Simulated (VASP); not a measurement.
# HfSiO4 (Cmcm) in VASP: single point with r2SCAN

Aim: the single point of HfSiO4 with r2SCAN.

Program: VASP 6.6.1. These are calculated values, not measurements. Logs are shortened: lines on timing, memory, paths and dates and some standing lists are left out, and cuts for length are marked.

**1. The structure**

Symmetry: Cmcm, No. 63, orthorhombic system. Conventional cell: a = 5.465 Å, b = 8.199 Å, c = 6.693 Å, α = 90.00°, β = 90.00°, γ = 90.00°. Hf (site symmetry 2/m) is surrounded by 6 O at 2.01 to 2.17 Å. Si (site symmetry m2m) is surrounded by 4 O at 1.61 to 1.68 Å. O (site symmetry m) has 1 Si at 1.68 Å as nearest neighbours. O (site symmetry m) is surrounded by 1 Si at 1.61 Å.

The cell was built by a generator and needn't be a form met in nature.

**2. Single point, r2SCAN**

Contents of INCAR:

```
PREC = Accurate
ENCUT = 520
EDIFF = 1E-6
ISMEAR = 0
SIGMA = 0.03
LREAL = False
LASPH = True
NELM = 150
ALGO = Normal
ISIF = 2
LWAVE = False
LCHARG = False
METAGGA = R2SCAN
LMIXTAU = True
NBANDS = 50
KPAR = 4
```

Contents of KPOINTS:

```
regular mesh
0
Gamma
  6 6 4
```

Contents of POSCAR:

```
HfSiO4
1.0
    2.7327500000     -4.0993300000      0.0000000000
    2.7327500000      4.0993300000      0.0000000000
    0.0000000000      0.0000000000      6.6932500000
Hf Si O
2 2 8
Direct
    0.0000000000      0.0000000000      0.0000000000
    0.0000000000      0.0000000000      0.5000000000
    0.6487630000      0.3512370000      0.2500000000
    0.3512370000      0.6487630000      0.7500000000
    0.2788820000      0.2163840000      0.2500000000
    0.7836160000      0.7211180000      0.2500000000
    0.7588410000      0.2411590000      0.4496100000
    0.7588410000      0.2411590000      0.0503900000
    0.2163840000      0.2788820000      0.7500000000
    0.7211180000      0.7836160000      0.7500000000
    0.2411590000      0.7588410000      0.5503900000
    0.2411590000      0.7588410000      0.9496100000
```

Potentials or basis: VASP PAW PBE potentials, release 64 (Hf_pv, Si, O).

Started as:

```console
cat potpaw_PBE.64/Hf_pv/POTCAR potpaw_PBE.64/Si/POTCAR potpaw_PBE.64/O/POTCAR > POTCAR
mpirun -np 4 vasp_std > vasp.out
```

OUTCAR:

```text
PREC = Accurate
   ENCUT = 520
   EDIFF = 1E-6
   ISMEAR = 0
   LREAL = False
   LASPH = True
   NELM = 150
   ISIF = 2
   METAGGA = R2SCAN

 ion  position               nearest neighbor table
   1  0.000  0.000  0.000-   8 2.01  12 2.01   5 2.17   9 2.17  10 2.17   6 2.17   3 3.33   4 3.33
                             2 3.35   2 3.35   3 3.43   4 3.43   3 3.43   4 3.43
   2  0.000  0.000  0.500-   7 2.01  11 2.01   5 2.17   9 2.17  10 2.17   6 2.17   3 3.33   4 3.33
                             1 3.35   1 3.35   3 3.43   4 3.43   3 3.43   4 3.43
   3  0.649  0.351  0.250-   7 1.61   8 1.61   5 1.68   6 1.68   1 3.33   2 3.33   1 3.43   2 3.43
                             1 3.43   2 3.43
   4  0.351  0.649  0.750-  11 1.61  12 1.61   9 1.68  10 1.68   1 3.33   2 3.33   1 3.43   2 3.43
                             1 3.43   2 3.43
   5  0.279  0.216  0.250-   3 1.68   2 2.17   1 2.17
   6  0.784  0.721  0.250-   3 1.68   2 2.17   1 2.17
   7  0.759  0.241  0.450-   3 1.61   2 2.01
   8  0.759  0.241  0.050-   3 1.61   1 2.01
   9  0.216  0.279  0.750-   4 1.68   2 2.17   1 2.17
  10  0.721  0.784  0.750-   4 1.68   2 2.17   1 2.17
  11  0.241  0.759  0.550-   4 1.61   2 2.01
  12  0.241  0.759  0.950-   4 1.61   1 2.01

  LATTYP: Found a base centered orthorhombic cell.
 ALAT       =     5.4655000000
 B/A-ratio  =     1.5000750160
 C/A-ratio  =     1.2246363553

  Lattice vectors:

 A1 = (   2.7327500000,  -4.0993300000,   0.0000000000)
 A2 = (   2.7327500000,   4.0993300000,   0.0000000000)
 A3 = (   0.0000000000,   0.0000000000,   6.6932500000)

Analysis of symmetry for initial positions (statically):
=====================================================================
 Subroutine PRICEL returns:
 Original cell was already a primitive cell.

 Routine SETGRP: Setting up the symmetry group for a
 base centered orthorhombic supercell.

 Subroutine GETGRP returns: Found  8 space group operations
 (whereof  4 operations were pure point group operations)
 out of a pool of  8 trial point group operations.

The static configuration has the point symmetry C_2h.
 The point group associated with its full space group is D_2h.

Analysis of symmetry for dynamics (positions and initial velocities):
=====================================================================
 Subroutine PRICEL returns:
 Original cell was already a primitive cell.

 Routine SETGRP: Setting up the symmetry group for a
 base centered orthorhombic supercell.

[... 139 lines left out ...]
   EFERMI =   0.00;   METHOD = LEGACY
   ISMEAR =     0;   SIGMA  =   0.03  broadening in eV -4-tet -1-fermi 0-gaus
   EFERMI_NEDOS =   21; number of points for ismear=-14 and -15
   IALGO  =     38    algorithm
   IMIX   =      4    mixing-type and parameters
     AMIX     =   0.40;   BMIX     =  1.00
     AMIX_MAG =   1.60;   BMIX_MAG =  1.00
  volume/ion in A,a.u.               =      12.50        84.33
  Fermi-wavevector in a.u.,A,eV,Ry     =   1.305227  2.466522 23.179128  1.703618
  Thomas-Fermi vector in A             =   2.436110
   LORBIT       =      0    0 simple, 1 ext, 2 COOP (PROOUT), +10 PAW based schemes
   METAGGA = R2SCAN    functional components
   LHFCALC =     F    Hartree Fock is set to
   AEXX    =    0.0000 exact exchange contribution
   IVDW    =     0    specifies the selected vdW correction
   LEPSILON=     F    determine dielectric tensor
   LRPA    =     F    only Hartree local field effects (RPA)
 non-spin polarized calculation
 Gauss-broadening in eV      SIGMA  =   0.03
  energy-cutoff  :      520.00
  volume of cell :      149.96
 maximum number of plane-waves:      4078
 NGX is ok and might be reduce to    40
   NGX = 19   NGY = 19   NGZ = 25

 number of electron      75.9999982 magnetization

 Free energy of the ion-electron system (eV)
  ---------------------------------------------------
  ext. energy  EPLUGINS =         0.00000000
  ---------------------------------------------------
  free energy    TOTEN  =      -195.65392791 eV

  energy without entropy =     -195.65392791  energy(sigma->0) =     -195.65392791

 E-fermi :   1.9878     XC(G=0): -10.7529

 val. band max:        1.8455878083   @ k =   0.0000   0.0000   0.0000
 cond. band min:       5.5369644541   @ k =   0.5000   0.5000   0.0000
 fundamental gap:      3.6913766459
 Fermi energy:         1.9877691066

 k-point     1 :       0.0000    0.0000    0.0000
  band No.  band energies     occupation
      1     -29.2826      2.00000
      2     -29.1190      2.00000
      3     -29.0173      2.00000
      4     -28.9541      2.00000
      5     -28.9251      2.00000
      6     -28.8818      2.00000
[... 1261 lines left out ...]
     49      11.4064      0.00000
     50      12.0589      0.00000

 [... further k-points ...]

------------------------ aborting loop because EDIFF is reached ----------------------------------------

  FORCE on cell =-STRESS in cart. coord.  units (eV):
  Direction    XX          YY          ZZ          XY          YZ          ZX
  --------------------------------------------------------------------------------------
  -------------------------------------------------------------------------------------
  Total       -4.5526843     -5.5690541     -5.5362518      0.0000000      0.0000000      0.0000000
  in kB      -48.6405288    -59.4993461    -59.1488888      0.0000000      0.0000000      0.0000000
  external PRESSURE =     -55.7629213 kB  Pullay stress =       0.0000000 kB

 VOLUME and BASIS-vectors are now :
 -----------------------------------------------------------------------------
  energy-cutoff  :      520.00
  volume of cell :      149.96
      direct lattice vectors                 reciprocal lattice vectors
     2.732750000 -4.099330000  0.000000000     0.182965877 -0.121971151  0.000000000
     2.732750000  4.099330000  0.000000000     0.182965877  0.121971151  0.000000000
     0.000000000  0.000000000  6.693250000     0.000000000  0.000000000  0.149404251

 POSITION                                       TOTAL-FORCE (eV/Angst)
 -----------------------------------------------------------------------------------
      0.00000      0.00000      0.00000         0.000000      0.000000     -0.000000
      0.00000      0.00000      3.34662         0.000000      0.000000     -0.000000
      2.73275     -1.21966      1.67331         0.000000     -0.073350     -0.000000
      2.73275      1.21966      5.01994         0.000000      0.073350     -0.000000
      1.35344     -0.25620      1.67331         0.103670     -0.180359     -0.000000
      4.11206     -0.25620      1.67331        -0.103670     -0.180359     -0.000000
      2.73275     -2.12215      3.00935         0.000000      0.019087     -0.329786
      2.73275     -2.12215      0.33727         0.000000      0.019087      0.329786
      1.35344      0.25620      5.01994         0.103670      0.180359     -0.000000
      4.11206      0.25620      5.01994        -0.103670      0.180359     -0.000000
      2.73275      2.12215      3.68390         0.000000     -0.019087      0.329786
      2.73275      2.12215      6.35598         0.000000     -0.019087     -0.329786
 -----------------------------------------------------------------------------------
    total drift:                                0.000000      0.000000     -0.000000

  FREE ENERGIE OF THE ION-ELECTRON SYSTEM (eV)
  ---------------------------------------------------
  free  energy   TOTEN  =      -195.6539279081 eV

  energy  without entropy=     -195.6539279081  energy(sigma->0) =     -195.65392791
```

OSZICAR:

```text
N       E                     dE             d eps       ncg     rms          rms(c)
DAV:   1     0.371678261628E+03    0.37168E+03   -0.42513E+04  3900   0.149E+03
DAV:   2    -0.202840784495E+03   -0.57452E+03   -0.55649E+03  4834   0.368E+02
DAV:   3    -0.235722430905E+03   -0.32882E+02   -0.32692E+02  4702   0.857E+01
[... 14 lines left out ...]
DAV:  18    -0.195653886187E+03   -0.12949E-03   -0.19430E-05  4436   0.298E-02    0.778E-03
DAV:  19    -0.195653907727E+03   -0.21540E-04   -0.41463E-05  4108   0.461E-02    0.458E-03
DAV:  20    -0.195653924789E+03   -0.17062E-04   -0.56891E-06  4092   0.170E-02    0.193E-03
DAV:  21    -0.195653927507E+03   -0.27173E-05   -0.11114E-06  2946   0.671E-03    0.131E-03
DAV:  22    -0.195653927908E+03   -0.40140E-06   -0.29431E-07  2540   0.426E-03
   1 F= -.19565393E+03 E0= -.19565393E+03  d E =-.206635E-13
```

It took 5.5 min on 4 MPI ranks of Intel Xeon Platinum 8488C (Sapphire Rapids), shared host; peak memory 0.44 GiB.

What came out:

```yaml
Free_energy: -195.6539 eV
Pressure: -5.6 GPa
Largest_force: 0.330 eV/Å
Band_gap_on_the_k_mesh: 3.69 eV, indirect (least direct gap 4.03 eV)
```

Forces in eV/Å, atoms in the order of the input:
```
Hf   0.000  0.000  0.000
Hf   0.000  0.000  0.000
Si   0.000 -0.073  0.000
Si   0.000  0.073  0.000
O    0.104 -0.180  0.000
O   -0.104 -0.180  0.000
O    0.000  0.019 -0.330
O    0.000  0.019  0.330
O    0.104  0.180  0.000
O   -0.104  0.180  0.000
O    0.000 -0.019  0.330
O    0.000 -0.019 -0.330
```

Caveat: the PAW data sets were made with another functional, which shifts forces and pressure a little; spin-orbit coupling is left out, which moves the levels of the heavy elements. r2SCAN opens gaps a little over a GGA but as a rule still falls short of measured ones.
